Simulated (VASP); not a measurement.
Write the native input for VASP 6.6.1 that does the following.

| Quantity | Value |
| --- | --- |
| Task | work function |
| Functional | PBEsol |
| Potentials or basis | VASP PAW PBE potentials, release 64 (Nb_sv, N) |
| Cutoff | 520 eV |
| k mesh | 11 × 11 × 1 |
| Occupations | methfessel-paxton, width 0.1 eV |
| Spin | no spin polarisation |
| Dipole correction | yes |
| Further INCAR settings | ALGO = Fast; EDIFF = 1e-06 |

The structure of NbN lies in POSCAR:

```
NbN                                     
1.0
    3.0953599700      0.0000000000      0.0000000000
    0.0000000000      3.0953599700      0.0000000000
    0.0000000000      0.0000000000     25.5093316900
  Nb              N             
     4     4
Selective dynamics
Direct
     0.0000000000000000    0.0000000000000000    0.3712970999999996   F   F   F
     0.5000000000000000    0.5000000000000000    0.4537229648928113   T   T   T
     0.0000000000000000    0.0000000000000000    0.5446378127903858   T   T   T
     0.5000000000000000    0.5000000000000000    0.6223931179838110   T   T   T
     0.5000000000000000    0.5000000000000000    0.3712970999999996   F   F   F
     0.0000000000000000    0.0000000000000000    0.4553832413888299   T   T   T
     0.5000000000000000    0.5000000000000000    0.5415314566558403   T   T   T
     0.0000000000000000    0.0000000000000000    0.6346967641292056   T   T   T
```

The cell was built by a generator and needn't be a form met in nature.

These files were run (other wordings do the same):

INCAR

```
SYSTEM = NbN
PREC = Accurate ; ENCUT = 520
EDIFF = 1E-6 ; ISMEAR = 1
SIGMA = 0.1 ; LREAL = .False.
LASPH = .True. ; NELM = 60
ALGO = Fast ; ISIF = 2
LWAVE = .False. ; LCHARG = .True.
LDIPOL = .True. ; IDIPOL = 3
DIPOL = 0.5 0.5 0.500 ; GGA = PS
LVHAR = .True. ; LVACPOTAV = .True.
KPAR = 2
```

KPOINTS

```
Automatic mesh
0
Gamma
  11 11 1
  0 0 0
```

Potentials or basis: VASP PAW PBE potentials, release 64 (Nb_sv, N).

Launch:

```bash
$ cat potpaw_PBE.64/Nb_sv/POTCAR potpaw_PBE.64/N/POTCAR > POTCAR
$ mpirun -np 2 vasp_std > vasp.out
```

Results of the run:

| Property | Result |
| --- | --- |
| Largest force | 1.950 eV/Å |
| Band gap on the k mesh | none (metal or under the smearing width) |
| Work function of the upper face | 3.33 eV |
| Work function of the lower face | 3.44 eV |

Caveat: the PAW data sets were made with another functional, which shifts forces and pressure a little.

It took 10 min on 2 MPI ranks on Intel(R) Xeon(R) Platinum 8259CL CPU @ 2.50GHz (Skylake/Cascade Lake), on a shared host, peak memory 0.43 GiB a rank.
